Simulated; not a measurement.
All numbers below come from an electronic-structure code, DFT PBE, scalar-relativistic, plane waves, PAW. All cells share a 420 eV cutoff and Γ-centred k meshes spaced at most about 0.3 Å⁻¹ (about 0.25 or finer for metals, 2π included). No spin polarisation.

All energies are static (0 K, no zero-point motion).

Two relaxed structures of SnH2:

1.

Space group P6/mmm (No. 191). a = 3.156 Å, b = 3.156 Å, c = 8.388 Å, α = 90.00°, β = 90.00°, γ = 120.00°
```json
{"atom": "Sn", "site": "1a", "symmetry": "6/mmm", "x": "0.0000", "y": "0.0000", "z": "0.0000"}
{"atom": "H", "site": "2e", "symmetry": "6mm", "x": "0.0000", "y": "0.0000", "z": "0.4553"}
```

2.

Space group I4_1/amd:1 (No. 141). a = 4.976 Å, b = 4.976 Å, c = 6.892 Å, α = 90.00°, β = 90.00°, γ = 90.00°
| atom | site | symmetry | x | y | z |
| --- | --- | --- | --- | --- | --- |
| Sn | 4a | -4m2 | 0.0000 | 0.5000 | 0.2500 |
| H | 8e | 2mm. | 0.0000 | 0.0000 | 0.4447 |

Question: Which is lower in energy, and by how much?

Answer: Cell 2 is lower, by 54 meV/atom. Cell 1 has space group P6/mmm (No. 191), 24.1 Å³/atom and no gap on its mesh; cell 2 has space group I4_1/amd (No. 141), 14.2 Å³/atom and a gap of 0.04 eV. Counting H atoms around Sn (those within 1.25 times the shortest such distance or 1.15 times the sum of covalent radii; a plus sign parts nearer from farther groups; the shortest distance is added where it is long for a bond), cell 1 has Sn 2+2 from 3.8 Å and cell 2 has Sn 10 from 2.8 Å. Cell 1 and cell 2 both hold H–H pairs as short as in free H₂ molecules. Even the lower one lies +0.13 eV/atom against the reference forms of the elements (uncorrected), a margin that errors in the energy of the gaseous reference can exceed. Both come from invented guesses.

No dispersion correction is applied, so the spacing and binding between layers, chains or molecules are poorly described (P6/mmm), and this can change margins and order among such cells. With hydrogen, zero-point motion can shift such differences by 10 meV/atom or more. Cells relaxed within their symmetry can be saddle points.
